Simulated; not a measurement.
All numbers below come from DFT PBE, scalar-relativistic, plane waves, PAW. Settings: cutoff 420 eV, Γ-centred meshes spaced at most about 0.3 Å⁻¹, and about 0.25 Å⁻¹ or finer for metals (2π included), Gaussian smearing. No spin polarisation.

These are static total energies at zero pressure.

Compare these two cells of Si3Sb2Te, each relaxed at this level.

A.

```cif
data_structure
_symmetry_space_group_name_H-M 'P-3m1'
_symmetry_Int_Tables_number 164
_cell_length_a 4.0297
_cell_length_b 4.0297
_cell_length_c 9.7991
_cell_angle_alpha 90.000
_cell_angle_beta 90.000
_cell_angle_gamma 120.000
_cell_volume 137.80
loop_
_atom_site_label
_atom_site_type_symbol
_atom_site_symmetry_multiplicity
_atom_site_Wyckoff_symbol
_atom_site_fract_x
_atom_site_fract_y
_atom_site_fract_z
_atom_site_occupancy
Si1 Si 2 d 0.33333 0.66667 0.17566 1
Si2 Si 1 b 0.00000 0.00000 0.50000 1
Sb1 Sb 2 d 0.33333 0.66667 0.66622 1
Te1 Te 1 a 0.00000 0.00000 0.00000 1
```

B.

```cif
data_structure
_symmetry_space_group_name_H-M 'C2/m'
_symmetry_Int_Tables_number 12
_cell_length_a 16.0150
_cell_length_b 4.4461
_cell_length_c 10.3604
_cell_angle_alpha 90.000
_cell_angle_beta 107.248
_cell_angle_gamma 90.000
_cell_volume 704.53
loop_
_atom_site_label
_atom_site_type_symbol
_atom_site_symmetry_multiplicity
_atom_site_Wyckoff_symbol
_atom_site_fract_x
_atom_site_fract_y
_atom_site_fract_z
_atom_site_occupancy
Si1 Si 4 i 0.61881 0.00000 0.40915 1
Si2 Si 4 i 0.73678 0.00000 0.31805 1
Si3 Si 4 i 0.56278 0.50000 0.09652 1
Sb1 Sb 4 i 0.83150 0.50000 0.32562 1
Sb2 Sb 4 i 0.52335 0.50000 0.32584 1
Te1 Te 4 i 0.64188 0.00000 0.06497 1
```

Question: Which form is favoured at zero pressure, and by what margin per atom?

Answer: B is lower, by 102 meV/atom. A has space group P-3m1 (No. 164), 23.0 Å³/atom and no gap on its mesh; B has space group C2/m (No. 12), 29.4 Å³/atom and no gap. Counting all near atoms (for each partner element, those within 1.25 times its shortest distance or 1.15 times the sum of covalent radii, where it is the nearest in units of that sum or under 1.3), A has Si 6, Sb 6, Te 6 and B has Si 4, Sb 3, Te 3. B holds Si–Si pairs (shortest 2.35 Å); in A the shortest Si–Si distance is 3.94 Å. Even the lower one lies +0.17 eV/atom against the reference forms of the elements (uncorrected), so neither is stable at this level. Both come from invented guesses. The lowest form computed isn't among them: it has space group P3m1 (No. 156), 28.4 Å³/atom and lies 37 meV/atom below the best shown.

No dispersion correction is applied, so the spacing and binding between layers, chains or molecules are poorly described (C2/m), and this can change margins and order among such cells. These runs have no spin–orbit coupling, which can matter for Sb and Te. Cells relaxed within their symmetry can be saddle points. Some types were kept out of the candidates beforehand, so the set may lack a known form.
